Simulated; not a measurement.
This input for LaP in the rocksalt structure was spoiled on purpose:

```yaml
crystal:
  lattice:
    - [0.0, 3.0265318029, 3.0265318029]
    - [3.0265318029, 0.0, 3.0265318029]
    - [3.0265318029, 3.0265318029, 0.0]
  atoms:
    - { symbol: La, position: [0.5, 0.5, 0.5] }
    - { symbol: P, position: [0.0, 0.0, 0.0] }
basis:
  ecutwfc: "40 Ry/bohr"
  ecutrho_ratio: 4
kpoints:
  mp_grid: { grid: [10, 10, 10] }
hamiltonian:
  xc: pbe
scf:
  occupations: { method: gaussian, width: 0.05 }
  max_iter: 100
output:
  forces: true
  stress: true
```

Launched as:
```sh
dft run input.yaml --threads 2 --pin off --max-ram 3072MiB --backend cpu --events-out ev --progress --plain --runs-dir out
```

Problem. What is wrong with it?

Solution. A cutoff in the wrong unit. Against the sound input: basis.ecutwfc: 420 → "40 Ry/bohr" (the cap on iterations is only a precaution).

What the program printed:

```
Error: YAML parse error: error: line 10 column 12: unknown unit factor `Ry/bohr`
  --> <input>:10:12
   |
```

The input was refused before any iteration. It ran for 0.03 s on 2 threads of Arm Neoverse N1, on a shared host, peak memory 0.02 GiB. The run before the change (PBE, 420 eV, 10×10×10 mesh) gave:

```tsv
run	P (GPa)	gap on the mesh (eV)	cell moment (μB)	largest force component (eV/Å)
sound	0.0	metal	–	0.000
```

The start was a prototype's sites filled with these elements; the Crystallography Open Database holds the compound in this structure.
